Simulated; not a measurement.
Computed with an electronic-structure code, DFT PBE, scalar-relativistic, plane waves, PAW. Settings: cutoff 420 eV, Γ-centred meshes spaced at most about 0.3 Å⁻¹, and about 0.25 Å⁻¹ or finer for metals (2π included), Gaussian smearing. No spin polarisation.

These are static total energies at zero pressure.

Compare these two cells of Si5PdW, each relaxed at this level.

A. Space group Cmmm (No. 65), orthorhombic, a = 11.043 Å, b = 12.475 Å, c = 3.075 Å. Si on a site of symmetry mmm has 4 Pd at 2.54 Å, 4 Si at 2.59 Å and 2 Si at 3.08 Å; Si on a site of symmetry m is surrounded by 3 Si at 2.43–2.56 Å, 2 W at 2.62 Å, 2 Pd at 2.63 Å and 3 Si at 3.01–3.08 Å; Si on a second site of symmetry mmm has 4 Si at 2.49 Å, 4 W at 2.73 Å and 2 Si at 3.08 Å; around Pd lie 6 Si at 2.54–2.63 Å, 4 Si at 2.86 Å and 2 Pd at 3.08 Å; W has 10 Si at 2.60–2.73 Å and 2 W at 3.08 Å; 1 more site not described.

B. Space group P4/mmm (No. 123), tetragonal, a = 4.406 Å, c = 5.686 Å. Si on a site of symmetry 2mm has 2 W at 2.56 Å, 3 Si at 2.60–2.69 Å, 2 Pd at 2.69 Å and 5 Si at 3.08–3.12 Å; around Si on a site of symmetry 4/mmm lie 8 Si at 2.69 Å and 4 Pd at 3.12 Å; around Pd lie 8 Si at 2.69 Å, 2 W at 2.84 Å and 4 Si at 3.12 Å; around W lie 8 Si at 2.56 Å and 2 Pd at 2.84 Å.

Problem. Which would you expect to be lower, and how large is the difference?

Solution. A is lower, by 153 meV/atom. A has space group Cmmm (No. 65), 15.1 Å³/atom and no gap on its mesh; B has space group P4/mmm (No. 123), 15.8 Å³/atom and no gap. Counting Si atoms around Pd and W (those within 1.25 times the shortest such distance or 1.15 times the sum of covalent radii; a plus sign parts nearer from farther groups), A has Pd 10, W 10 and B has Pd 8+4, W 8. A holds Si–Si nets (shortest 2.43 Å); in B the shortest Si–Si distance is 2.60 Å, near bonding range too. The denser one is the lower, and pressure would at first widen the difference. Even the lower one lies +0.12 eV/atom against the reference forms of the elements (uncorrected), so neither is stable at this level. Both come from invented guesses.

Spin–orbit coupling, which can matter for W, is left out. Cells relaxed within their symmetry can be saddle points.
